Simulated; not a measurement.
Below is a relaxed structure of Si₃Sn₂. The cell was found from a structure generator's guess, not taken from experiment.

Level of theory: DFT PBE, scalar-relativistic, plane waves, PAW. Cutoff 420 eV, Γ-centred mesh, Gaussian smearing, no spin polarisation.

```
Si Sn
1.0
     1.94267    1.12160    8.35481
    -1.94267    1.12160    8.35481
     0.00000   -2.24320    8.35481
Si Sn
3 2
Direct
  0.18462 0.18462 0.18462
  0.81538 0.81538 0.81538
  0.00000 0.00000 0.00000
  0.39804 0.39804 0.39804
  0.60196 0.60196 0.60196
```

Energies over the elements count from the elements' standard structures at the same level, with no fitted energy shifts. The references include grey tin.

Question: What space group does it have?

Answer: R-3m (No. 166). Conventional cell: a = 3.885 Å, c = 25.064 Å. Si on a site of symmetry 3m has 3 Si at 2.42 Å and 3 Sn at 3.08 Å; Si on a site of symmetry -3m is surrounded by 6 Sn at 2.77 Å; Sn has 3 Si at 2.77 Å and 3 Si at 3.08 Å.

Question: How far does it lie from the elements in energy?

Answer: +0.29 eV/atom. A positive value: parting into the elements would lower its energy.

Question: Is it a metal?

Answer: Yes, bands cross the Fermi level on the 12×12×12 mesh.

The last run used a 12×12×12 mesh for its 5-atom cell and Gaussian smearing of 0.10 eV. Symmetry constrained the relaxation, so the result can be a saddle point.

Wall time of the runs with 5 atoms in the input, where recorded: PBE single point, 7.2 s; PBE cell relaxation (2 runs), 2 to 3.3 min each. They ran on one thread of Arm Neoverse V2. Launch command: `dft run input.yaml --threads 1 --pin off --max-ram 2560MiB --backend cpu --events-out ev --progress --plain --runs-dir out`. This isn't a like-for-like benchmark. The hosts were shared, and the program was a development build.
